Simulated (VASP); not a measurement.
Crystal: GaF.

```
Ga F
1.0
     0.00000    2.57696    2.57696
     2.57696    0.00000    2.57696
     2.57696    2.57696    0.00000
Ga F
1 1
Direct
  0.25000 0.25000 0.25000
  0.00000 0.00000 0.00000
```

The cell was built by a generator and needn't be a form met in nature.

Base run:

- Program: VASP 6.6.1
- Functional: PBE
- Potentials or basis: VASP PAW PBE potentials, release 64 (Ga_d, F)
- Cutoff: 520 eV
- k mesh: 9 × 9 × 9
- Occupations: fermi-dirac, width 0.05 eV
- Spin: no spin polarisation

Its results: band gap on the k mesh 1.01 eV, direct; pressure 14.5 GPa.

Q: The run is repeated on the same cell with these changes: potentials or basis from VASP PAW PBE potentials, release 64 (Ga_d, F) to VASP PAW PBE potentials, release 64 (Ga_d_GW, F_GW); cutoff from 520 eV to 600 eV. What comes out?

A: Band gap on the k mesh 1.00 eV, direct; pressure 14.0 GPa.

Caveats: the mesh misses the band edges, which the band path finds closer together; the cutoff is under 1.25 times the usual one of these potentials, so pressure, stress and relaxed cells hold a basis-set (Pulay) error (some runs).

Run times: of two timed runs behind this (PBE band structure; inputs of 2 atoms), the shorter took 27 s of wall time and the longer 48 s, on one MPI rank of Intel Xeon 6975P-C (Granite Rapids). Launch command: `mpirun -np 1 vasp_std > vasp.out`. The hosts were shared, so the times are rough.
